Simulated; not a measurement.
# ZnF2 (P-31m) at 2 levels of theory

One geometry, relaxed with PBE; plane waves with PAW potentials, scalar-relativistic. No spin polarisation. Gaps are the least over mesh and band path; pressure is positive in compression.

```cif
data_structure
_symmetry_space_group_name_H-M 'P 1'
_symmetry_Int_Tables_number 1
_cell_length_a 5.2284
_cell_length_b 5.2284
_cell_length_c 4.5401
_cell_angle_alpha 90.000
_cell_angle_beta 90.000
_cell_angle_gamma 120.000
_cell_volume 107.48
loop_
_atom_site_label
_atom_site_type_symbol
_atom_site_fract_x
_atom_site_fract_y
_atom_site_fract_z
_atom_site_occupancy
Zn1 Zn 0.33333 0.66667 0.00000 1
Zn2 Zn 0.66667 0.33333 0.00000 1
Zn3 Zn 0.00000 0.00000 0.50000 1
F1 F 0.33211 0.00000 0.24247 1
F2 F 0.00000 0.33211 0.24247 1
F3 F 0.66789 0.66789 0.24247 1
F4 F 0.00000 0.66789 0.75753 1
F5 F 0.66789 0.00000 0.75753 1
F6 F 0.33211 0.33211 0.75753 1
```

```csv
level,cutoff (eV),k mesh,gap (eV),pressure (GPa)
PBE,420,6×6×6,3.44,0.0
```

Question: What comes out on the same cell with r2SCAN?

Answer:
| level | cutoff (eV) | k mesh | gap (eV) | pressure (GPa) |
| --- | --- | --- | --- | --- |
| r2SCAN | 500 | 6×6×6 | 4.15 | -6.1 |

The structure comes from a generated guess; another structure or a mixture of phases may lie lower.

Wall times with 9 atoms in the input, where recorded: PBE cell relaxation, 34 s; PBE single point, 1.8 min; r2SCAN single point, 2.5 min. They ran on one thread of Arm Neoverse V2. Each time covers all that its run computed. The hosts were shared, and the program was a development build.
